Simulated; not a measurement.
# A strain series on AgBr (rocksalt): xy shear, engineering strain (angle)

AgBr (rocksalt), relaxed with r2SCAN in a PAW code, then strained (xy shear, engineering strain (angle); angles, axes as in the cell below) with the atoms relaxed again within the symmetry that is left. The symmetry is Fm-3m (No. 225, cubic); conventional cell a = 5.785 Å, 24.21 Å³ an atom. Around Ag lie 6 Br at 2.89 Å; around Br lie 6 Ag at 2.89 Å. The values are computed, spin-unpolarised, and not measurements.

```
CELL_PARAMETERS angstrom
0.00000 2.89273 2.89273
2.89273 0.00000 2.89273
2.89273 2.89273 0.00000
ATOMIC_POSITIONS crystal
Ag 0.00000 0.00000 0.00000
Br 0.50000 0.50000 0.50000
```

Gaps are the least over each mesh (PBE 8×8×8, r2SCAN 8×8×8, HSE06 6×6×6 when unstrained) and the special points, which keep their unstrained names; stress is the change from the unstrained cell, compression positive.

| strain (%) | gap, PBE (eV) | gap, r2SCAN (eV) | gap, HSE06 (eV) | edges, HSE06 | xy stress, r2SCAN (GPa) | energy rise, r2SCAN (meV/atom) |
| --- | --- | --- | --- | --- | --- | --- |
| -2.15 | 0.666 | 1.280 | 2.019 | L → Γ | +0.16 | 0.3 |
| -1.18 | 0.672 | 1.286 | 2.025 | L → Γ | +0.09 | 0.1 |
| 0.0 | 0.678 | 1.293 | 2.030 | L → Γ | 0.00 | 0.0 |
| +3.27 | 0.659 | 1.273 | 2.012 | L → Γ | -0.25 | 0.6 |
| +4.09 | 0.653 | 1.267 | 2.006 | L → Γ | -0.31 | 0.9 |

Spin-orbit coupling is left out.

The meshes of the hybrids are coarse, so their gaps aren't converged to the digits shown.

Wall-clock times with 2 atoms in the input: PBE single point (5 runs), 0.94 to 1.6 s each; r2SCAN single point (5 runs), 2.3 to 3.7 s each; HSE06 single point (5 runs), 31 to 50 s each. They ran on 2 to 4 threads (processor not recorded). The times give a sense of scale, and aren't a controlled comparison. The program was a development build.
